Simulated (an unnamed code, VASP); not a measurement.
# MoP: VASP beside the unnamed code

INCAR

```
PREC = Accurate
ENCUT = 520
EDIFF = 1E-7
ISMEAR = -1
SIGMA = 0.05
LREAL = F
LASPH = T
NELM = 80
ALGO = Normal
ISIF = 2
LWAVE = F
LCHARG = T
GGA = PE
LELF = T
LVHAR = T
NBANDS = 16
```

Contents of KPOINTS:

```
Automatic mesh
0
Gamma
  8 8 10
```

POSCAR

```
MoP
1.0
    3.5188000000      0.0000000000      0.0000000000
    0.0000000000      3.5188000000      0.0000000000
    0.0000000000      0.0000000000      2.5413900000
Mo P
1 1
Direct
    0.5000000000      0.5000000000      0.5000000000
    0.0000000000      0.0000000000      0.5000000000
```

input.yaml

```yaml
crystal:
  lattice:
    - [3.5188, 0.0, 0.0]
    - [0.0, 3.5188, 0.0]
    - [0.0, 0.0, 2.54139]
  atoms:
    - { symbol: Mo, position: [0.5, 0.5, 0.5] }
    - { symbol: P, position: [0.0, 0.0, 0.5] }
hamiltonian:
  xc: pbe
  pseudopotentials: { kind: paw }
kpoints:
  mp_grid: { grid: [8, 8, 10] }
scf:
  occupations: { method: fermi_dirac, width: 0.05 }
output:
  forces: true
  stress: true
  eigenvalues: true
  write_density: true
  write_potential: true
  elf: true
  volumetric_format: npy
```

The cell was built by a generator and needn't be a form met in nature.

Alike in both runs: task single point; functional PBE; k mesh 8 × 8 × 10; occupations fermi-dirac, width 0.05 eV; no spin polarisation.

|  | VASP | unnamed code |
| --- | --- | --- |
| version | VASP 6.6.1 | unnamed code |
| potentials or method | VASP PAW PBE potentials, release 64 (Mo_sv, P) | unnamed-code PAW |
| plane-wave cutoff (eV) | 520 | 420 |
| valence electrons in the cell | 19 | 19 |

```csv
,VASP,unnamed code,unnamed code less VASP
gap on the k mesh at the Fermi level (eV),none,none,-
pressure (GPa),0.0,-0.1,-0.12
largest component of the traceless stress (GPa),0.11,0.15,+0.040
```

A gap of «none» marks a metal or a gap that the smearing closes.

Time and hardware:

|  | VASP | unnamed code |
| --- | --- | --- |
| wall time | not given | 2 s |
| run on | 1 core | 1 thread |
| processor | Intel Xeon Platinum 8488C (Sapphire Rapids) | Intel Xeon at 2.3 GHz |
| launch command | `mpirun -np 1 vasp_std > vasp.out` | `dft run input.yaml --threads 1 --pin off --max-ram 3584MiB --backend cpu --events-out ev --progress --plain --runs-dir out` |

Each run was timed once on a host shared with other jobs, which can slow it. A run may also have computed things that aren't shown. The unnamed code was a development build.
